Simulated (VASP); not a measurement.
The system is GeSb2Te4.

```xyz
7
Lattice="2.1891 1.2639 14.2767 -2.1891 1.2639 14.2767 0.0000 -2.5278 14.2767" Properties=species:S:1:pos:R:3 pbc="T T T"
Ge    0.0000    0.0000    0.0000
Sb    0.0000    0.0000   18.1878
Sb    0.0000    0.0000   24.6424
Te    0.0000    0.0000    5.5484
Te    0.0000    0.0000   12.3582
Te    0.0000    0.0000   30.4721
Te    0.0000    0.0000   37.2819
```

The cell was built by a generator and needn't be a form met in nature.

- Program: VASP 6.6.1
- Task: relaxation of cell and atoms
- Functional: PBE
- Potentials or basis: VASP PAW PBE potentials, release 64 (Ge_d, Sb, Te)
- Cutoff: 520 eV
- k mesh: 4 × 4 × 4
- Occupations: gaussian, width 0.15 eV
- Spin: no spin polarisation

At the start: pressure -1.7 GPa; volume 33.86 Å³/atom.

Task: Where does the relaxation end?

Result: Over 14 steps the energy falls by 30.1 meV/atom and the volume is 32.03 Å³/atom (-5.4 %); space group R-3m (No. 166, to 0.05 Å).

The path:
| step | energy change (eV) | largest force (eV/Å) | pressure (GPa) | volume (Å³) |
| --- | --- | --- | --- | --- |
| 1 | 0.0000 | 0.6586 | -1.73 | 237.00 |
| 2 | -0.0969 | 0.6278 | 0.37 | 224.65 |
| 3 | -0.0962 | 0.6204 | 1.49 | 222.81 |
| 4 | -0.0971 | 0.6287 | 0.23 | 224.20 |
| 5 | -0.0969 | 0.6233 | 0.90 | 223.51 |
| 6 | -0.1663 | 0.3963 | 0.74 | 221.81 |
| 7 | -0.1997 | 0.1311 | 0.78 | 219.96 |
| 8 | -0.2009 | 0.0664 | 0.81 | 219.55 |
| 9 | -0.2030 | 0.1820 | -0.58 | 226.24 |
| 10 | -0.2094 | 0.0983 | 0.46 | 222.95 |
| 11 | -0.2081 | 0.1385 | -0.45 | 224.46 |
| 12 | -0.2090 | 0.1194 | 0.01 | 223.74 |
| 13 | -0.2089 | 0.1220 | -0.08 | 223.83 |
| 14 | -0.2105 | 0.0796 | -0.25 | 224.18 |

Final structure:
```xyz
7
Lattice="2.1608 1.2475 13.8613 -2.1608 1.2475 13.8613 0.0000 -2.4950 13.8613" Properties=species:S:1:pos:R:3 pbc="T T T"
Ge    0.0000    0.0000    0.0000
Sb    0.0000    0.0000   17.6034
Sb    0.0000    0.0000   23.9806
Te    0.0000    0.0000    5.4327
Te    0.0000    0.0000   12.1543
Te    0.0000    0.0000   29.4297
Te    0.0000    0.0000   36.1513
```

Run time: the PBE cell relaxation behind this (7 atoms in its input) took 21 min on 4 MPI ranks of Intel Xeon 6975P-C (Granite Rapids). Launch command: `mpirun -np 4 vasp_std > vasp.out`. The host was shared, so the time is rough.
